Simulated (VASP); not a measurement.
Crystal: AlGaN2.

```
Al Ga N
1.0
     1.58340    0.91418    5.17136
    -1.58340    0.91418    5.17136
     0.00000   -1.82835    5.17136
Al Ga N
1 1 2
Direct
  0.00023 0.00023 0.00023
  0.49983 0.49983 0.49983
  0.37236 0.37236 0.37236
  0.87758 0.87758 0.87758
```

The cell was built by a generator and needn't be a form met in nature.

The cell isn't the ideal one: hydrostatic strain +1.0%.

Base run:

* Program: VASP 6.6.1
* Functional: PBE
* Potentials or basis: VASP PAW PBE potentials, release 64 (Al, Ga_d, N)
* Cutoff: 520 eV
* k mesh: 10 × 10 × 10
* Occupations: fermi-dirac, width 0.02 eV
* Spin: no spin polarisation

Its results: band gap on the k mesh 2.51 eV, direct; pressure -0.4 GPa; largest force 0.094 eV/Å.

The run is repeated on the same cell with these changes: functional from PBE to r2SCAN; occupations from fermi-dirac, width 0.02 eV to gaussian, width 0.01 eV. What comes out?

Band gap on the k mesh 3.00 eV, direct; pressure -5.4 GPa; largest force 0.080 eV/Å.

Caveats: the PAW data sets were made with another functional, which shifts forces and pressure a little (some runs).

A k mesh can miss the band edges.

Wall-clock times with 4 atoms in the input: PBE single point, 2.3 min; r2SCAN single point, 8.9 min. They ran on one MPI rank of Intel Xeon Platinum 8488C (Sapphire Rapids). Launch command: `mpirun -np 1 vasp_std > vasp.out`. The times give a sense of scale, and aren't a controlled comparison. The hosts were shared, so the times are rough.
